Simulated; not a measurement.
Computed with DFT PBE, scalar-relativistic, plane waves, PAW. Settings: cutoff 420 eV, Γ-centred meshes spaced at most about 0.3 Å⁻¹, and about 0.25 Å⁻¹ or finer for metals (2π included), Gaussian smearing. No spin polarisation.

Temperature and zero-point effects are left out.

Compare these two cells of SrCa₂, each relaxed at this level.

A.

Space group P4/nmm:1 (No. 129). a = 5.475 Å, b = 5.475 Å, c = 9.760 Å, α = 90.00°, β = 90.00°, γ = 90.00°
```csv
atom,site,symmetry,x,y,z
Sr,2c,4mm,0.0000,0.5000,0.6730
Ca,2a,-4m2,0.0000,0.0000,0.0000
Ca,2c,4mm,0.0000,0.5000,0.2744
```

B.

Space group Fm-3m (No. 225). a = 12.156 Å, b = 12.156 Å, c = 12.156 Å, α = 90.00°, β = 90.00°, γ = 90.00°
```json
{"atom": "Sr", "site": "4b", "symmetry": "m-3m", "x": "0.5000", "y": "0.0000", "z": "0.0000"}
{"atom": "Sr", "site": "8c", "symmetry": "-43m", "x": "0.2500", "y": "0.7500", "z": "0.7500"}
{"atom": "Ca", "site": "24e", "symmetry": "4m.m", "x": "0.7830", "y": "0.0000", "z": "0.0000"}
```

Problem. Which is lower in energy, and by how much?

Solution. A is lower, by 139 meV/atom. A has the Cu2Sb type, space group P4/nmm (No. 129), 48.8 Å³/atom and no gap on its mesh; B has space group Fm-3m (No. 225), 49.9 Å³/atom and no gap. Counting all near atoms (those within 1.25 times the shortest distance at each site; a plus sign parts nearer from farther groups; a slash parts the counts of unlike sites), A has Sr 9, Ca 9/12 and B has Sr 6/12+4, Ca 5. Even the lower one lies +0.13 eV/atom against the reference forms of the elements (uncorrected), so neither is stable at this level. In A, around Sr lie 5 Ca at 3.89–3.91 Å and 4 Ca at 4.21 Å; around Ca on a site of symmetry -4m2 lie 8 Ca at 3.83–3.87 Å and 4 Sr at 4.21 Å; around Ca on a site of symmetry 4mm lie 4 Ca at 3.83 Å and 5 Sr at 3.89–3.91 Å. In B, Sr on a site of symmetry m-3m is surrounded by 6 Ca at 3.44 Å; Sr on a site of symmetry -43m has 12 Ca at 4.32 Å; around Ca lie 1 Sr at 3.44 Å, 4 Ca at 3.73 Å and 4 Sr at 4.32 Å. Both come from invented guesses. The lowest form computed isn't among them: it has Sr and Ca ordered on fcc sites, space group Immm (No. 71), 46.1 Å³/atom and lies 118 meV/atom below the best shown.

Cells relaxed within their symmetry can be saddle points. Some structure types and database cells were kept out of the candidates from the start, so a known form may be missing.
